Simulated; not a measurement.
ZnCl2 in the CdCl2 structure, relaxed with r2SCAN+rVV10, was run under altered settings. All numbers are computed, without spin polarisation but where a row says otherwise.

```
CELL_PARAMETERS angstrom
1.76772 1.02059 5.80769
-1.76772 1.02059 5.80769
0.00000 -2.04119 5.80769
ATOMIC_POSITIONS crystal
Zn 0.00000 0.00000 0.00000
Cl 0.25514 0.25514 0.25514
Cl 0.74486 0.74486 0.74486
```

The base run's other keys:
```yaml
kpoints:
  mp_grid: { grid: [6, 6, 6] }
hamiltonian:
  xc: r2scan
scf:
  occupations: { method: fixed }
  n_extra_bands: 4
```

It takes 7 iterations with 1617 plane waves at 500 eV and 32 k points, and leaves a mean stress of +0.94 GPa. The gap over this mesh is 4.997 eV. It ran on 4 threads of Arm Neoverse N1, with other jobs on the host.

Outcomes, with energy and stress as changes against the base:
```
                                 setting            outcome  ΔF (meV/atom)  Δ mean stress (GPa)  gap on the mesh (eV)  iterations  wall time
               scf.occupations: cold 0.2          converged            0.0                 0.00                 4.997           7      3.3 s
        scf.mixing.preconditioner: resta          converged            0.0                 0.00                 4.997           7      3.3 s
                      basis.ecutwfc: 600          converged           -0.6                 0.00                 4.998           7      4.2 s
                    scf.mixing.beta: 1.0          converged            0.0                 0.00                 4.997           7      3.3 s
 scf.occupations: methfessel_paxton 0.05          converged            0.0                 0.00                 4.997           7      3.3 s
              scf.occupations: cold 0.05          converged            0.0                 0.00                 4.997           7      3.3 s
      kpoints.mp_grid.shift: [0, 0, 0.5]  converged, warned           -0.1                -0.01                 5.155           7      5.2 s
                          accuracy: high          converged            0.0                 0.00                 4.997           9      5.1 s
                      basis.ecutwfc: 500          converged            0.0                 0.00                 4.997           7      3.3 s
        scf.occupations: fermi_dirac 0.2          converged            0.0                 0.00                 4.997           7      3.3 s
                   scf.n_extra_bands: 24          converged            0.0                 0.00                 4.997           7      4.4 s
                           accuracy: low          converged           +0.1                 0.00                 4.997           7      2.9 s
magnetization.initial_magnetization: 6.0            refused              –                    –                     –           –     0.18 s
magnetization.initial_magnetization: 0.5            refused              –                    –                     –           –     0.17 s
```
A dash marks a value that wasn't obtained or can't be compared. Stress is positive in compression. Its mean hides that meshes of lower symmetry stress the axes unequally. The base took 3.3 s.

- kpoints.mp_grid.shift: [0, 0, 0.5]. The free energy moves by -0.1 meV an atom, the mean stress by -0.01 GPa and the gap on the mesh by +0.158 eV (to 5.155). The mesh breaks the crystal's symmetry, so the stress, and any force that symmetry no longer fixes, lose it too. The gap changes mostly because other points are sampled; a mesh that misses a band edge overestimates it. Warned: symmetry narrowed by mesh.
- magnetization.initial_magnetization: 6.0. It is rejected at once. Error: inconsistent input (scf.occupations.method, magnetization): a σ = 0 step fill (method: fixed, or a smearing width below the step floor) with no hard lock on the total moment puts the same N_el/2 bands in each spin channel, which gives a total moment of zero, but the starting moments sum to +6.0000 μB […]
- magnetization.initial_magnetization: 0.5. The program doesn't start. Error: inconsistent input (scf.occupations.method, magnetization): a σ = 0 step fill (method: fixed, or a smearing width below the step floor) with no hard lock on the total moment puts the same N_el/2 bands in each spin channel, which gives a total moment of zero, but the starting moments sum to +0.5000 μB […]

Within 1 meV an atom, 0.1 GPa and 0.005 eV of the base stay: scf.occupations: cold 0.2; scf.mixing.preconditioner: resta; basis.ecutwfc: 600; scf.mixing.beta: 1.0; scf.occupations: methfessel_paxton 0.05; scf.occupations: cold 0.05; accuracy: high; basis.ecutwfc: 500; scf.occupations: fermi_dirac 0.2; scf.n_extra_bands: 24; accuracy: low.
